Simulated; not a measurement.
Trial structures of InSbO2: starts and ends

Theory: DFT PBE, scalar-relativistic, plane waves, PAW. Settings: cutoff 420 eV, Γ-centred meshes spaced at most about 0.3 Å⁻¹, and about 0.25 Å⁻¹ or finer for metals (2π included), Gaussian smearing. No spin polarisation in the final relaxations.

Each guess was relaxed in cell and atoms at zero pressure, within the symmetry of its start. All energies are static (0 K, no zero-point motion). Coordination counts O atoms around In and Sb (those within 1.25 times the shortest such distance or 1.15 times the sum of covalent radii; the shortest distance is added where it is long for a bond; a slash parts the counts of unlike sites).

| guess | made from | start group | V start (Å³/atom) | end group | V end (Å³/atom) | coordination at the end | gap on mesh (eV) | E over the lowest end (meV/atom) |
| --- | --- | --- | --- | --- | --- | --- | --- | --- |
| 1 | Ca2TlCd type | P4/mmm | 20.0 | P4/mmm | 15.8 | In 8 from 3.0 Å, Sb 8 from 2.5 Å | 0 | 770 |
| 2 | LiSbSe2 type | P4/mmm | 17.5 | P4/mmm | 16.1 | In 6 from 2.5 Å, Sb 6 from 2.5 Å | 0 | 573 |
| 3 | MnAuO2 type | C2/m | 18.1 | R-3m (delafossite) | 16.5 | In 6, Sb 2 | 0 | 0 |
| 4 | random cell | P6/mmm | 22.3 | P6/mmm | 20.1 | In 6, Sb 12 from 3.9 Å | 0 | 1326 |
| 5 | BaCuO2 type | P4/mmm | 17.0 | P4/mmm | 15.9 | In 4, Sb 8 from 2.7 Å | 0 | 724 |
| 6 | random cell | P4/mmm | 22.6 | ? | ? | ? | ? | ? |

Guess 6 as it starts:

```cif
data_structure
_symmetry_space_group_name_H-M 'P4/mmm'
_symmetry_Int_Tables_number 123
_cell_length_a 5.3909
_cell_length_b 5.3909
_cell_length_c 6.2175
_cell_angle_alpha 90.000
_cell_angle_beta 90.000
_cell_angle_gamma 90.000
_cell_volume 180.69
loop_
_atom_site_label
_atom_site_type_symbol
_atom_site_symmetry_multiplicity
_atom_site_Wyckoff_symbol
_atom_site_fract_x
_atom_site_fract_y
_atom_site_fract_z
_atom_site_occupancy
In1 In 2 e 0.50000 0.00000 0.50000 1
Sb1 Sb 1 b 0.00000 0.00000 0.50000 1
Sb2 Sb 1 a 0.00000 0.00000 0.00000 1
O1 O 4 m 0.24378 0.00000 0.50000 1
```

Question: Fill in the missing row: what does this guess relax into, and where does it rank?

Answer: It ends in space group P4/mmm (No. 123), with a = 8.088 Å, c = 5.860 Å, 47.9 Å³/atom and no gap. It lies 0.98 eV/atom over the lowest end, above guess 1 and below guess 4. Counting O atoms around In and Sb, this end has In 2, Sb 4/8 from 3.6 Å and the lowest (guess 3) has In 6, Sb 2. This end holds Sb–Sb chains (shortest 2.93 Å); in the lowest (guess 3) the shortest Sb–Sb distance is 3.35 Å, near bonding range too.

```
CELL_PARAMETERS angstrom
8.08834 0.00000 0.00000
0.00000 8.08834 0.00000
0.00000 0.00000 5.86034
ATOMIC_POSITIONS crystal
In 0.50000 0.00000 0.50000
In 0.00000 0.50000 0.50000
Sb 0.00000 0.00000 0.50000
Sb 0.00000 0.00000 0.00000
O 0.26158 0.00000 0.50000
O 0.73842 0.00000 0.50000
O 0.00000 0.73842 0.50000
O 0.00000 0.26158 0.50000
```

Energies over the elements count from the elements' standard structures at the same level (O₂ as a molecule), with no fitted energy shifts.

Question: Is the lowest end bound against the elements?

Answer: Yes: its formation energy is −1.15 eV/atom. Whether it is stable depends on the other phases of the system, which aren't compared here.

Spin–orbit coupling, which can matter for Sb, is left out. Cells relaxed within their symmetry can be saddle points. A lower structure may well exist outside this small set. Some candidate types were left out of the draw beforehand, so a known form may be missing.

Run times: 6 of the runs behind this (PBE cell relaxation; inputs of 4 to 8 atoms) took 17 s to 2.5 min of wall time each (median 33 s), on one thread of AMD EPYC 9R45 (Zen 5). Launch command: `dft run input.yaml --threads 1 --pin off --max-ram 2560MiB --backend cpu --events-out ev --progress --plain --runs-dir out`. The hosts were shared with other jobs. The program was a development build.
